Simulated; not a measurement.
Theory: DFT PBE, scalar-relativistic, plane waves, PAW. Cutoff 420 eV, Γ-centred meshes of about 0.25 Å⁻¹ or finer for metals and 0.3 Å⁻¹ for insulators (2π included), Gaussian smearing. No spin polarisation.

These are static total energies at zero pressure.

Two relaxed structures of Ti3Ge4:

A.

Space group I-43d (No. 220). a = 7.785 Å, b = 7.785 Å, c = 7.785 Å, α = 90.00°, β = 90.00°, γ = 90.00°
```csv
atom,site,symmetry,x,y,z
Ti,12a,-4..,0.7500,0.1250,0.0000
Ge,16c,.3.,0.1712,0.6712,0.8288
```

B.

Space group I4/mmm (No. 139). a = 3.417 Å, b = 3.417 Å, c = 19.510 Å, α = 90.00°, β = 90.00°, γ = 90.00°
```tsv
atom	site	symmetry	x	y	z
Ti	4e	4mm	0.0000	0.0000	0.1405
Ti	2a	4/mmm	0.0000	0.0000	0.0000
Ge	4e	4mm	0.5000	0.5000	0.2126
Ge	4e	4mm	0.5000	0.5000	0.0714
```

Problem. Which would you expect to be lower, and how large is the difference?

Solution. B is lower, by 34 meV/atom. A has space group I-43d (No. 220), 16.8 Å³/atom and no gap on its mesh; B has space group I4/mmm (No. 139), 16.3 Å³/atom and no gap. Counting Ge atoms around Ti (those within 1.25 times the shortest such distance or 1.15 times the sum of covalent radii, 1.27 where that leaves under three; a slash parts the counts of unlike sites), A has Ti 8 and B has Ti 8/9. The denser one is the lower, and pressure would at first widen the difference. In A, around Ti lie 8 Ge at 2.66–2.73 Å; around Ge lie 6 Ti at 2.66–2.73 Å and 3 Ge at 2.93 Å. In B, Ti on a site of symmetry 4mm is surrounded by 1 Ti at 2.74 Å, 9 Ge at 2.77–2.87 Å and 4 Ti at 3.42 Å; around Ti on a site of symmetry 4/mmm lie 2 Ti at 2.74 Å, 8 Ge at 2.79 Å and 4 Ti at 3.42 Å; Ge on its first site has 5 Ge at 2.76–2.82 Å, 5 Ti at 2.80–2.87 Å and 4 Ge at 3.42 Å; 1 more site not described. Both come from trial cells of a structure search, whose lowest cell (C2/m, 16.4 Å³/atom) lies 35 meV/atom below the lower of the two.

Trial moments fell under 0.15 μB along the way in I-43d and I4/mmm; another start might hold them. With atoms moved at random, B (by 35 meV/atom) fell into a lower structure. A had no clear such test and can be a saddle point. Some structure types and database cells were kept out of the candidates from the start, so a known form may be missing.

Wall time of the runs, where recorded: PBE single point (2 runs, 7 to 14 atoms), 46 to 50 s each on one thread; PBE cell relaxation (3 runs, 7 to 14 atoms), 1.7 to 4.1 min each on one thread; PBE phonon run, 30 min on 3 threads. They ran on Intel Xeon 6975P-C (Granite Rapids). Launch command of the longest: `dft run input.yaml --threads 3 --pin off --max-ram 7680MiB --backend cpu --events-out ev --progress --plain --runs-dir out`. The times give a sense of scale, and aren't a controlled comparison. The hosts were shared, so the times are rough. The program was a development build.
